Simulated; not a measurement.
The calculation used DFT PBE, scalar-relativistic, plane waves, PAW. Several structures of ZnS4 were relaxed, and the powder pattern of one of them was computed from 10° to 70° in 2θ (λ = 1.5406 Å; lines under 1 % are left out).

Cu Kα1 powder pattern (kinematic, no thermal factors).
```
2θ (°)  relative intensity
 17.09                  11
 19.39                  47
 20.77                 100
 25.06                   3
 26.82                   9
 27.02                  50
 33.05                  34
 34.58                  15
 36.15                   1
 38.69                   4
 38.73                  54
 39.11                  22
 39.36                  16
 40.32                   4
 40.68                   4
 41.13                  16
 42.26                   4
 44.31                  19
 45.90                  31
 46.49                   3
 49.44                   7
 50.61                  13
 51.71                  14
 53.44                   5
 55.28                  10
 55.52                   4
 56.80                   5
 58.29                   2
 58.63                  19
 58.94                   8
 59.83                   2
 60.68                   1
 61.09                  12
 62.24                  12
 64.14                  10
 64.62                   1
 64.83                   2
 65.47                   2
 66.26                   1
 66.69                   8
 67.03                   2
 68.00                   1
 68.22                   5
 69.30                   2
 69.96                   1
```

Question: Which structure gives it?
A. Space group P2/m (No. 10), monoclinic, a = 4.246 Å, b = 6.445 Å, c = 4.784 Å, β = 111.8°. Zn is surrounded by 4 S at 2.41 Å; around S lie 1 S at 1.99 Å and 1 Zn at 2.41 Å.
B. Space group C2/m (No. 12), monoclinic, a = 5.433 Å, b = 8.547 Å, c = 5.201 Å, β = 94.6°. Zn is surrounded by 2 S at 2.25 Å and 4 S at 2.79 Å; around S on a site of symmetry m lie 1 S at 2.03 Å and 1 Zn at 2.25 Å; around S on a site of symmetry 2 lies 1 S at 2.01 Å.
C. Space group C2 (No. 5), monoclinic, a = 6.415 Å, b = 4.811 Å, c = 7.511 Å, β = 107.7°. Zn has 4 S at 2.39–2.41 Å; S on its first site is surrounded by 1 S at 2.18 Å and 2 Zn at 2.39–2.41 Å; S on its second site is surrounded by 1 S at 1.97 Å and 1 S at 2.18 Å.

Answer: B. Its strongest line, at 2θ = 20.77°, has d = λ/(2 sin θ) = 4.274 Å and is the (0 2 0) reflection of the conventional C2/m cell with a = 5.433 Å, b = 8.547 Å, c = 5.201 Å, β = 94.6°. The others have their strongest lines at 36.9° (A); 24.5° (C).

The cells needn't be stable.
